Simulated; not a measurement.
**NiAl/LiH/NiAl under bias**

What current flows through NiAl/LiH/NiAl, and is the curve linear and symmetric? Both electrodes are NiAl B2(001); the barrier is LiH rock salt(001) (non-polar). In the first transport cell, after relaxation, the nearest pair of electrode and barrier is Ni–Li at 3.10 Å, along the normal, at the lower face and Ni–Li at 3.10 Å, along the normal, at the upper one. All share a net of side 2.863 Å, which strains the lower electrode by -0.9 % and the barrier by +1.0 %, against typed lattice constants near PBE's. The first steps treat the bulk electrodes alone.

Main program and level: unnamed code; PBE DFT, plane waves, PAW files, in the first sound run; inputs show where later runs differ.

### 1. The structure

The structure is tetragonal, space group P4/mmm (No. 123). The conventional cell has a = 2.863 Å, b = 2.863 Å, c = 2.909 Å, α = 90.00°, β = 90.00°, γ = 90.00°. Nearest to Ni lie 8 Al at 2.49 Å. Nearest to Al lie 8 Ni at 2.49 Å. Farther neighbours are not listed.

### 2. The strained electrode

The electrode is held to the junction's net and relaxed along the normal; its spacing is used for the ideal lead layers.

The input, input.yaml:

```yaml
crystal:
  lattice:
    - [2.863, 0.0, 0.0]
    - [0.0, 2.863, 0.0]
    - [0.0, 0.0, 2.9089]
  atoms:
    - { symbol: Ni, position: [0.0, 0.0, 0.0] }
    - { symbol: Al, position: [0.5, 0.5, 0.5] }
kpoints:
  mp_grid: { grid: [12, 12, 11] }
scf:
  occupations: { method: fermi_dirac, width: 0.1 }
  max_iter: 150
hamiltonian:
  xc: pbe
relax:
  f_tol: 0.01
  max_steps: 40
  cell: { fix: [a, b, angles] }
```

Command:

```
$ dft run input.yaml --threads 4 --pin off --max-ram 16384MiB --backend cpu --events-out ev --progress --plain --runs-dir out
```

Numbers of over 12 decimals in the logs are rounded to 6 here.

Log:

```text
Engine: dft, aarch64-unknown-linux-gnu
Pseudopotentials: kind: paw
Pseudopotential: Ni, paw, valence charge 18, recommended cutoff 420 eV (normal), Ni.paw
Pseudopotential: Al, paw, valence charge 3, recommended cutoff 420 eV (normal), Al.paw
Functional definition: PBE
  parameter kappa = 0.804
  parameter beta = 0.066725
  exchange = pbe_x(kappa = kappa, mu = beta*pi^2/3)
  correlation = pbe_c(beta = beta)
Crystal: 2 atoms, lattice volume = 23.844 Å³
Basis set: ecut = 420 eV, 461 PW (Γ), exchange–correlation on 40×40×40 points (8 copies of the dense FFT grid, shifted against one another)
Bands: 15, of which v1, the nominal top of the filled ones, is band 11 counted from 1 (10 counted from 0)
Symmetry: 16 space group operations
Space group: P4/mmm (ITA 123), of the structure as read, at distance tolerance 2.9e-5 Å
k-points: 168 of 1584
Non-local potential: Ni, projectors of the file, l = 0: 3, l = 1: 2, l = 2: 3, l = 3: 1
Non-local potential: Al, projectors of the file, l = 0: 2, l = 1: 2, l = 2: 1
PAW form: soft (Blöchl's): semilocal exchange-correlation on the pseudo side does not see the compensation charge
PAW one-centre angular grid: Ni, 590 points (default); XC on 64 Gauss nodes
PAW one-centre angular grid: Al, 110 points (default); XC on 64 Gauss nodes
Initial density: superposition of atomic densities (neutral atoms: chi_scale 0, normalization atom), corrected by the library's trained network
Initial wavefunctions: pseudopotential atomic-orbital guess
Functional: x = pbe(κ = 0.804, μ = 0.219515), c = pbe(β = 0.066725)
SCF iter   1: F=—  HF=-6378.540942 eV  |F-HF|=—  |Δ(HF+E_count)|=         —  Δρ=2.75e-3  dr2=1.04e-3  ethr=1.77e-3  ⟨swp⟩=4.8  Hψ=11454  notcnv=0
preconditioner: auto → none  [metal: Δε(μ)=0.037 eV  Ē_g=9.661 eV  σ=0.100 eV  W_gap=0.09  n_scr=6 (ndim 8)  ℏωp=27.4 eV  f_vac=0.000  D(μ)=0.79/eV (n_scr^D=6)  sad-step TF]
SCF iter   2: F=—  HF=-6378.540930 eV  |F-HF|=—  |Δ(HF+E_count)|=   1.14e-5  Δρ=1.53e-3  dr2=3.92e-4  ethr=4.93e-6  ⟨swp⟩=2.4  Hψ=4966  notcnv=0
SCF iter   3: F=—  HF=-6378.540909 eV  |F-HF|=—  |Δ(HF+E_count)|=   2.09e-5  Δρ=1.38e-4  dr2=3.36e-6  ethr=1.87e-6  ⟨swp⟩=1.0  Hψ=2518  notcnv=0
SCF iter   4: F=—  HF=-6378.540983 eV  |F-HF|=—  |Δ(HF+E_count)|=   7.41e-5  Δρ=4.84e-5  dr2=2.35e-7  ethr=1.60e-8  ⟨swp⟩=2.1  Hψ=3727  notcnv=0
iter 5 did not close the SCF: its close was put off for the readings that it lacked (scf_convergence_deferred on its scf_iter line)
SCF iter   5: F=-6378.540983 eV  HF=-6378.540983 eV  |F-HF|=4.54e-9  |Δ(HF+E_count)|=   8.27e-9  Δρ=9.26e-6  dr2=4.79e-9  ethr=1.12e-9  ⟨swp⟩=2.5  Hψ=4095  notcnv=0
SCF iter   6: F=-6378.540983 eV  HF=-6378.540983 eV  |F-HF|=1.88e-10  |Δ(HF+E_count)|=  4.10e-10  Δρ=1.92e-6  dr2=2.42e-10  ethr=2.28e-11  ⟨swp⟩=1.9  Hψ=7947  notcnv=0
SCF 1 converged in 6 iterations: F = -6378.540983 eV  dr2 = 2.42e-10
  greatest PAW one-centre occupation: 1.001 electrons in one spin orbital (limit 2), on the Ni atom at site 0 (counted from 0), in its partial waves of l = 1
relax step   1: F+E_penalty+E_count = -6378.54098340 eV  Δ(F+E_penalty+E_count) = +0.000e0 eV  max|allowed force component| = 1.233e-31 eV/Å  Δτ_max = 0.0000 Å  P = +2.615 GPa  Ω = 23.844 Å³  fix = [a, b, alpha, beta, gamma]  reactions: a +2.835, b +2.835 GPa  (6 SCF iters, dr2 threshold 1.00e-7 eV, accepted)
Crystal: 2 atoms, lattice volume = 23.969 Å³
Initial density: handed on by an earlier stage of this run
Initial wavefunctions: those handed on with the density
iter 1 solved again at ethr=2.66e-7 eV; its pass at ethr=3.10e-3 eV (dr2=5.59e-5 eV) is discarded
SCF iter   1: F=—  HF=-6378.542141 eV  |F-HF|=—  |Δ(HF+E_count)|=         —  Δρ=6.79e-4  dr2=5.44e-5  ethr=2.66e-7  ⟨swp⟩=2.6  Hψ=15271  notcnv=0
preconditioner: auto → none  [metal: Δε(μ)=0.035 eV  Ē_g=9.630 eV  σ=0.100 eV  W_gap=0.09  n_scr=6 (ndim 8)  ℏωp=27.3 eV  f_vac=0.000  D(μ)=0.77/eV (n_scr^D=6)]
SCF iter   2: F=—  HF=-6378.542190 eV  |F-HF|=—  |Δ(HF+E_count)|=   4.94e-5  Δρ=2.07e-4  dr2=2.97e-6  ethr=2.59e-7  ⟨swp⟩=1.5  Hψ=2882  notcnv=0
SCF iter   3: F=—  HF=-6378.542188 eV  |F-HF|=—  |Δ(HF+E_count)|=   1.96e-6  Δρ=5.97e-5  dr2=3.29e-7  ethr=1.41e-8  ⟨swp⟩=2.2  Hψ=3977  notcnv=0
iter 4 did not close the SCF: its close was put off for the readings that it lacked (scf_convergence_deferred on its scf_iter line)
SCF iter   4: F=-6378.542188 eV  HF=-6378.542188 eV  |F-HF|=6.53e-9  |Δ(HF+E_count)|=   1.09e-7  Δρ=8.80e-6  dr2=1.08e-8  ethr=1.57e-9  ⟨swp⟩=2.6  Hψ=4135  notcnv=0
iter 5 did not close the SCF: its close was put off for the readings that it lacked (scf_convergence_deferred on its scf_iter line)
SCF iter   5: F=-6378.542188 eV  HF=-6378.542188 eV  |F-HF|=1.09e-11  |Δ(HF+E_count)|=   1.16e-9  Δρ=6.43e-7  dr2=3.36e-11  ethr=5.12e-11  ⟨swp⟩=1.0  Hψ=2543  notcnv=0
SCF iter   6: F=-6378.542188 eV  HF=-6378.542188 eV  |F-HF|=9.09e-13  |Δ(HF+E_count)|=  1.82e-12  Δρ=1.08e-7  dr2=3.10e-12  ethr=1.00e-12  ⟨swp⟩=1.8  Hψ=5969  notcnv=0
SCF 2 converged in 6 iterations: F = -6378.542188 eV  dr2 = 3.10e-12
relax step   2: F+E_penalty+E_count = -6378.54218831 eV  Δ(F+E_penalty+E_count) = -1.205e-3 eV  max|allowed force component| = 2.958e-31 eV/Å  Δτ_max = 0.0000 Å  P = +1.730 GPa  Ω = 23.969 Å³  energy of the carried Pulay correction = -4.936e-5 eV  fix = [a, b, alpha, beta, gamma]  reactions: a +2.078, b +2.078 GPa  (6 SCF iters, dr2 threshold 2.00e-7 eV, accepted)
Crystal: 2 atoms, lattice volume = 24.083 Å³
iter 1 solved again at ethr=2.16e-7 eV; its pass at ethr=3.10e-3 eV (dr2=4.53e-5 eV) is discarded
SCF iter   1: F=—  HF=-6378.542475 eV  |F-HF|=—  |Δ(HF+E_count)|=         —  Δρ=5.90e-4  dr2=4.10e-5  ethr=2.16e-7  ⟨swp⟩=2.9  Hψ=15579  notcnv=0
preconditioner: auto → none  [metal: Δε(μ)=0.028 eV  Ē_g=9.589 eV  σ=0.100 eV  W_gap=0.07  n_scr=6 (ndim 8)  ℏωp=27.3 eV  f_vac=0.000  D(μ)=0.77/eV (n_scr^D=6)]
SCF iter   2: F=—  HF=-6378.542521 eV  |F-HF|=—  |Δ(HF+E_count)|=   4.60e-5  Δρ=1.82e-4  dr2=2.32e-6  ethr=1.95e-7  ⟨swp⟩=1.5  Hψ=2931  notcnv=0
SCF iter   3: F=—  HF=-6378.542520 eV  |F-HF|=—  |Δ(HF+E_count)|=   1.54e-6  Δρ=4.90e-5  dr2=2.13e-7  ethr=1.11e-8  ⟨swp⟩=2.0  Hψ=3753  notcnv=0
iter 4 did not close the SCF: its close was put off for the readings that it lacked (scf_convergence_deferred on its scf_iter line)
SCF iter   4: F=-6378.542520 eV  HF=-6378.542520 eV  |F-HF|=5.22e-9  |Δ(HF+E_count)|=   7.73e-8  Δρ=7.76e-6  dr2=8.30e-9  ethr=1.01e-9  ⟨swp⟩=2.7  Hψ=4265  notcnv=0
iter 5 did not close the SCF: its close was put off for the readings that it lacked (scf_convergence_deferred on its scf_iter line)
SCF iter   5: F=-6378.542520 eV  HF=-6378.542520 eV  |F-HF|=5.46e-12  |Δ(HF+E_count)|=  4.87e-10  Δρ=5.54e-7  dr2=2.18e-11  ethr=3.95e-11  ⟨swp⟩=1.0  Hψ=2576  notcnv=0
SCF iter   6: F=-6378.542520 eV  HF=-6378.542520 eV  |F-HF|=1.82e-12  |Δ(HF+E_count)|=  1.82e-12  Δρ=1.14e-7  dr2=2.92e-12  ethr=1.00e-12  ⟨swp⟩=1.9  Hψ=5907  notcnv=0
SCF 3 converged in 6 iterations: F = -6378.542520 eV  dr2 = 2.92e-12
relax step   3: F+E_penalty+E_count = -6378.54251987 eV  Δ(F+E_penalty+E_count) = -3.316e-4 eV  max|allowed force component| = 2.404e-31 eV/Å  Δτ_max = 0.0000 Å  P = +0.951 GPa  Ω = 24.083 Å³  energy of the carried Pulay correction = -9.384e-5 eV  fix = [a, b, alpha, beta, gamma]  reactions: a +1.411, b +1.411 GPa  (6 SCF iters, dr2 threshold 2.00e-7 eV, accepted)
Initial wavefunctions: pseudopotential atomic-orbital guess (no wavefunctions were taken with the density)
iter 1 solved again at ethr=5.64e-9 eV; its pass at ethr=3.10e-3 eV (dr2=1.18e-6 eV) is discarded
SCF iter   1: F=—  HF=-6378.542541 eV  |F-HF|=—  |Δ(HF+E_count)|=         —  Δρ=1.93e-4  dr2=2.06e-7  ethr=5.64e-9  ⟨swp⟩=3.1  Hψ=19332  notcnv=0
preconditioner: auto → none  [metal: Δε(μ)=0.028 eV  Ē_g=9.588 eV  σ=0.100 eV  W_gap=0.07  n_scr=6 (ndim 8)  ℏωp=27.3 eV  f_vac=0.000  D(μ)=0.77/eV (n_scr^D=6)]
SCF iter   2: F=—  HF=-6378.542610 eV  |F-HF|=—  |Δ(HF+E_count)|=   6.83e-5  Δρ=9.67e-5  dr2=5.51e-8  ethr=9.81e-10  ⟨swp⟩=2.0  Hψ=3418  notcnv=0
SCF iter   3: F=—  HF=-6378.542614 eV  |F-HF|=—  |Δ(HF+E_count)|=   4.06e-6  Δρ=1.40e-5  dr2=3.38e-9  ethr=2.63e-10  ⟨swp⟩=1.0  Hψ=2520  notcnv=0
SCF iter   4: F=—  HF=-6378.542614 eV  |F-HF|=—  |Δ(HF+E_count)|=   7.80e-8  Δρ=5.58e-7  dr2=7.59e-11  ethr=1.61e-11  ⟨swp⟩=2.5  Hψ=3916  notcnv=0
SCF iter   5: F=—  HF=-6378.542614 eV  |F-HF|=—  |Δ(HF+E_count)|=  7.28e-12  Δρ=4.48e-7  dr2=3.29e-11  ethr=1.00e-12  ⟨swp⟩=1.2  Hψ=2729  notcnv=0
SCF iter   6: F=-6378.542614 eV  HF=-6378.542614 eV  |F-HF|=1.82e-12  |Δ(HF+E_count)|=  9.09e-12  Δρ=4.58e-8  dr2=4.24e-13  ethr=1.00e-12  ⟨swp⟩=4.4  Hψ=8738  notcnv=0
SCF 4 converged in 6 iterations: F = -6378.542614 eV  dr2 = 4.24e-13
relax step   4: F+E_penalty+E_count = -6378.54261382 eV  Δ(F+E_penalty+E_count) = -9.395e-5 eV  max|allowed force component| = 1.972e-31 eV/Å  Δτ_max = 0.0000 Å  P = +0.954 GPa  Ω = 24.083 Å³  fix = [a, b, alpha, beta, gamma]  reactions: a +1.412, b +1.412 GPa  stress off target by 3.80e-2 GPa on what of the cell is left free  SCF on the basis re-selected at this cell (its energy is not comparable with the rows above)  (6 SCF iters)
basis re-selected at this cell: Δ(F+E_penalty+E_count) = -9.395e-5 eV, ΔP = +0.003 GPa vs the last step (what re-selecting the basis moved, of the pressure what is left beyond the Pulay correction that the steps carried, after the strain that the cell walked since its last selection, with what the two solves' SCF thresholds leave and, on support functions, any second-order correction that the steps lacked; it is no m [...]
SCF converged after 6 iterations
Free energy (F): -6378.542614 eV
Harris-Foulkes:  -6378.542614 eV  (|F-HF|=1.82e-12)
Internal energy: -6378.516032 eV  (E = F + TS)
E sigma→0 (E₀):  -6378.529323 eV
Entropy (-TS):   -0.026582 eV (-13.291 meV/atom)
Fermi energy:    13.876937 eV
--- Per-component energies (eV) ---
  E_band       = -338.425263
  E_kinetic    = 310.760270
  E_local      = -4457.203925  (includes V_loc(G=0)·N_el)
  E_nonlocal   = 647.694271
  E_hartree    = 1917.892471
  E_xc         = -126.168695
  E_vxc        = -140.484388  (∫ρ·V_xc dr)
  E_paw        = -2100.329054  (= ΣΔE_a)
  E_vpaw       = -534.976949  (= ΣTr[D̂ρ^β])
  E_aug_tail   = 0.000468  (compensation charges beyond the density's cutoff)
  E_ewald      = -2571.161837
  E_smearing   = -0.026582  (= −TS)
  E_closure    = 0.000000  (closes the sum)
  Σ components = -6378.542614   (vs F -6378.542614, Δ=0.00e0)
--- Forces (eV/Å), atoms counted from 1 ---
  atom   1  Ni    -0.00000000     0.00000000     0.00000000
  atom   2  Al     0.00000000     0.00000000     0.00000000
  max |Σ_I F_I| component: 3.94e-31 eV/Å
--- Stress (GPa, compression-positive) ---
        1.411553       0.000000       0.000000
        0.000000       1.411553       0.000000
        0.000000       0.000000       0.038019
  P = ⅓ Tr σ = 0.9537 GPa (9.537 kbar)
--- Relaxed structure (3 steps of the walk, 3 accepted, 1 SCFs on fresh bases) ---
  F+E_penalty+E_count = -6378.54261382 eV   max|allowed force component| = 1.972e-31 eV/Å   (the final SCF, on the basis selected at the relaxed cell)
  cell:  # Å, volume = 24.0828 Å³
    - [2.863, 0.0, 0.0]
    - [0.0, 2.863, 0.0]
    - [0.0, 0.0, 2.938084]
  atoms:
    - { symbol: Ni, position: [0, 0, 0.0] }
    - { symbol: Al, position: [0.5, 0.5, 0.5] }
```

Elapsed: 3.3 s, on 4 threads of Arm Neoverse V1, shared host; peak memory 0.36 GiB.

This run has no spin polarisation, although Ni can carry a moment.

The steps of the relaxation:

```csv
step,energy less that of the first step (eV),largest force component (eV/Å),pressure (GPa),volume (Å³)
1,0.0000,0.0000,2.61,23.84
2,-0.0012,0.0000,1.73,23.97
3,-0.0015,0.0000,0.95,24.08
4*,-0.0016,0.0000,0.95,24.08
```

Relaxation steps marked * repeat the geometry before them on a plane-wave basis chosen anew for their cell, so energy and pressure can jump there.

Forces are held to the 16 operations that the run works with; a distortion that breaks them can't arise in this run.

```csv
"conventional cell, symmetrised",before,after,change
a (Å),2.863,2.863,+0.0 %
b (Å),2.863,2.863,+0.0 %
c (Å),2.909,2.938,+1.0 %
volume (Å³/atom),11.92,12.04,+1.0 %
```

The relaxed structure:

```xyz
2
Lattice="2.8630 0.0000 0.0000 0.0000 2.8630 0.0000 0.0000 0.0000 2.9381" Properties=species:S:1:pos:R:3 pbc="T T T"
Ni    0.0000    0.0000    0.0000
Al    1.4315    1.4315    1.4690
```

Numbers from this step:

```
free energy  : -6378.5426 eV
Fermi energy : 13.88 eV
pressure     : 0.9537 GPa
```

(Continued in part 2 of 5.)

[Logs are printed without paths, hosts, clocks, repeated set-up lines and the standing remarks that a program may print on its own settings, such as how far it seeks lower states.]

[Hosts, paths, dates, database ids (printed as entryN), source tags and the programs' standing remarks are cut or masked in the printed files.]
